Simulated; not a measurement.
A set of 12 reactions (ligand exchange), with CCSD(T)/CBS values in kJ/mol:

| reaction | ΔE |
| --- | --- |
| `CC(=O)OB(F)F` + CH₃NH₂ → `CNB(F)F` + `CC(=O)O` | -33.6 |
| `[SiH3]SS[SiH3]` + `N=C(N)O` → `N/C(O)=N\[SiH3]` + `[SiH3]SS` | -3.9 |
| `F[SiH](F)[S][GeH3]` + H₂Se → `F[SiH](F)[SeH]` + `[SH][GeH3]` | 11.7 |
| `OBC#CO` + CH₃NH₂ → `CNBO` + `C#CO` | -61.7 |
| `O/C(S)=[CH]\[GeH3]` + `CSS` → `CS[S][GeH3]` + `C=C(O)S` | -51.2 |
| `C=CB[SiH2][SiH3]` + `OBF` → `FBO[SiH2][SiH3]` + `BC=C` | -86.9 |
| `C[CH2][Ga]([Cl])[Cl]` + H₂S → `[SH][Ga]([Cl])[Cl]` + `CC` | -88.3 |
| `CB(N)P` + H–F → `CB(N)F` + PH₃ | -122.6 |
| `C=[CH][SnH3]` + `FCS` → `FC[S][SnH3]` + `C=C` | -77.7 |
| `[SiH3]B([SiH3])[SiH3]` + `CB(C)O` → `CB(C)O[SiH3]` + `[SiH3]B[SiH3]` | -80.6 |
| `C[C](=O)[Al]([CH3])[F]` + H–F → `[CH3][Al]([F])[F]` + `CC=O` | -214.5 |
| `N[BH][GeH3]` + `[SiH3]N[SiH3]` → `[SiH3][N]([SiH3])[GeH3]` + `BN` | -18.2 |

Program: an electronic-structure code. Geometries: PBE0-D4/def2-TZVP. ΔE: electronic, gas phase. CCSD(T)/CBS is the MP2 limit (def2-TZVPP, def2-QZVPP) plus CCSD(T) − MP2 in def2-TZVPP, frozen cores. This one scheme is used for every species. Double bonds are as drawn, so ΔE can hold a change between cis and trans. Functionals use def2-TZVPP. B3LYP here is the variant with VWN-RPA as its local correlation; programs differ in this. def2 core potentials past Kr. For Ga, Ge, Se, Sn outer-core shells are correlated without core-valence functions, which leaves a few kJ/mol of doubt a bond. Scalar relativity is left out up to krypton. Each species was taken in one conformer, which may not be the lowest.

Question: Give the mean, mean absolute and largest difference (level minus CCSD(T)/CBS, kJ/mol) for: PBE-D4, r2SCAN-D4, PBE0-D4, B2PLYP, r2SCAN, PBE0, B3LYP, HF/def2-TZVPP, MP2/def2-TZVPP, CCSD/def2-TZVPP, HF/def2-QZVPP, SCS-MP2/def2-QZVPP, HF/CBS(def2), CCSD/CBS(def2). (Best estimate.)

Answer: The calculation gave: 
```
             level   mean  mean absolute  largest
            PBE-D4    6.6            8.7     25.9
         r2SCAN-D4   -0.1            5.0     -9.2
           PBE0-D4    3.3            5.7     16.9
            B2PLYP   -3.8            4.7    -15.1
            r2SCAN   -0.5            5.3    -10.8
              PBE0    2.4            6.3     16.3
             B3LYP   -3.8            6.2    -20.9
     HF/def2-TZVPP  -14.1           15.2    -38.0
    MP2/def2-TZVPP   -1.8            3.3     -9.2
   CCSD/def2-TZVPP   -2.1            4.0    -11.3
     HF/def2-QZVPP  -14.6           16.0    -37.8
SCS-MP2/def2-QZVPP   -4.1            4.6    -12.2
      HF/CBS(def2)  -14.7           16.1    -37.8
    CCSD/CBS(def2)   -1.9            2.2     -4.9
```

The largest T1 diagnostic in the set is 0.015, for `[SiH3]B([SiH3])[SiH3]` (customary mark 0.02).

CCSD(T)/CBS is a level of theory with its own doubt, and the functionals carry their triple-zeta basis error, so these figures describe this set and don't rank the functionals.

Wall times of runs on species here (2 to 14 atoms): PBE-D4/def2-TZVPP single point (46 runs), 0.2 to 5 s each on 2 to 4 threads; PBE0-D4/def2-TZVPP single point (46 runs), 0.15 to 6 s each on 2 to 4 threads; CCSD(T)/def2-QZVPP single point (11 runs), 0.75 s to 4.8 min each on 2 to 4 threads, plus one NVIDIA H100 GPU for 3 of the runs; MP2/def2-QZVPP single point (34 runs), 4.9 to 50 s each on 2 to 4 threads; CCSD(T)/def2-TZVPP single point (46 runs), 0.25 s to 16 min each on 2 to 4 threads, plus one NVIDIA H100 GPU for 3 of the runs; PBE0-D4/def2-TZVP vibrational analysis (39 runs), 1.2 s to 5.7 min each on 2 to 4 threads. They ran on various AMD EPYC, Arm Neoverse and Intel Xeon processors (where recorded). Some hosts and some GPUs were shared with other jobs. The program was a development build.
